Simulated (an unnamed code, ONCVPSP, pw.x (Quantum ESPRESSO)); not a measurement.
**pw.x on sc Te: one setting changed**

Potential: optimised norm-conserving Vanderbilt (ONCV), ONCVPSP 4.0.1, PBE; core [Kr] 4d10, reference 5s2 5p2; waves: 5s: rc 1.85 bohr, ncon 4, nbas 7, qcut 2.8 1/bohr, 2 projectors, debl 0.25 Ha; 5p: rc 2.05 bohr, ncon 5, nbas 8, qcut 4.4 1/bohr, 2 projectors, debl 1.1 Ha; d scattering state at 0.08 Ha: rc 2.25 bohr, ncon 4, nbas 7, qcut 5 1/bohr, 2 projectors, debl 1.7 Ha; local part: polynomial inside 1.85 bohr (lpopt 5, dvloc0 4 Ha); core correction: polynomial model core, fcfact 0.3. In the s channel the program set the typed energies aside and used -1.202, 0.250 Ha. In the d channel the program set the typed energies aside and used 0.050, 1.750 Ha.

The reference run (k-mesh 10³, cutoffs 85/340 Ry, Fermi–Dirac 0.01 Ry, mixing_beta 0.4, conv_thr 1e-9, no spin) gives -0.27 GPa at 32.928 Å³/atom, where all-electron LAPW gives -0.11 GPa. This run, with its own iteration cap, changes k-mesh points per axis to 1, a wrong or extreme entry chosen on purpose.

```
&control
  calculation='scf', prefix='x', pseudo_dir='./', outdir='./tmp', tstress=.true., disk_io='none'
/
&system
  ibrav=0, nat=1, ntyp=1, ecutwfc=85, ecutrho=340, nbnd=10,
  occupations='smearing', smearing='fd', degauss=0.01
/
&electrons
  conv_thr=1e-09, mixing_beta=0.4, electron_maxstep=70
/
ATOMIC_SPECIES
Te 1.0 Te.UPF
CELL_PARAMETERS angstrom
  3.20519988 0.00000000 0.00000000
  0.00000000 3.20519988 0.00000000
  0.00000000 0.00000000 3.20519988
ATOMIC_POSITIONS crystal
Te 0.0000 0.0000 0.0000
K_POINTS automatic
1 1 1 0 0 0
```

```bash
pw.x < Te.scf.in > Te.scf.out
```

Problem. How does the run end?

Solution. It converges in 8 iterations; the free energy moves by +11.02 eV/atom and the pressure by +55.22 GPa. The result is not a property of the crystal.

```
Message from routine setup:
     using ibrav=0 with symmetry is DISCOURAGED, use correct ibrav instead
     lattice parameter (alat)  =       6.0569  a.u.
     unit-cell volume          =     222.2092 (a.u.)^3
     number of electrons       =         6.00
     number of Kohn-Sham states=           10
     kinetic-energy cutoff     =      85.0000  Ry
     charge density cutoff     =     340.0000  Ry
     scf convergence threshold =      1.0E-09
     Exchange-correlation= PBE
     number of k points=     1  Fermi-Dirac smearing, width (Ry)=  0.0100
     iteration #  1     ecut=    85.00 Ry     beta= 0.40
     total energy              =     -21.47251969 Ry
     estimated scf accuracy    <       0.18825476 Ry
     iteration #  2     ecut=    85.00 Ry     beta= 0.40
     total energy              =     -21.45873989 Ry
     estimated scf accuracy    <       0.04006124 Ry
     iteration #  3     ecut=    85.00 Ry     beta= 0.40
     total energy              =     -21.46456794 Ry
     estimated scf accuracy    <       0.00030464 Ry
     iteration #  4     ecut=    85.00 Ry     beta= 0.40
     total energy              =     -21.46460630 Ry
     estimated scf accuracy    <       0.00013241 Ry
     iteration #  5     ecut=    85.00 Ry     beta= 0.40
     total energy              =     -21.46462472 Ry
     estimated scf accuracy    <       0.00000102 Ry
     iteration #  6     ecut=    85.00 Ry     beta= 0.40
     total energy              =     -21.46462494 Ry
     estimated scf accuracy    <       0.00000012 Ry
     iteration #  7     ecut=    85.00 Ry     beta= 0.40
     total energy              =     -21.46462495 Ry
     estimated scf accuracy    <       0.00000002 Ry
     iteration #  8     ecut=    85.00 Ry     beta= 0.40
     the Fermi energy is     7.9663 ev
!    total energy              =     -21.46462496 Ry
     estimated scf accuracy    <          2.3E-10 Ry
     smearing contrib. (-TS)   =      -0.03819085 Ry
     The total energy is F=E-TS. E is the sum of the following terms:
     one-electron contribution =       4.65730796 Ry
     hartree contribution      =       1.02719843 Ry
     xc contribution           =     -10.24722029 Ry
     ewald contribution        =     -16.86372021 Ry
     convergence has been achieved in   8 iterations
          total   stress  (Ry/bohr**3)                   (kbar)     P=      549.55
     Message from routine punch:
     Nothing written, as per user request (disk_io='none')
```

The run took about 1.6 s on one core of a shared host (Intel(R) Xeon(R) Platinum 8259CL CPU @ 2.50GHz, 96 threads, 755 GiB, load 25).

Quantum ESPRESSO was version 7.5.
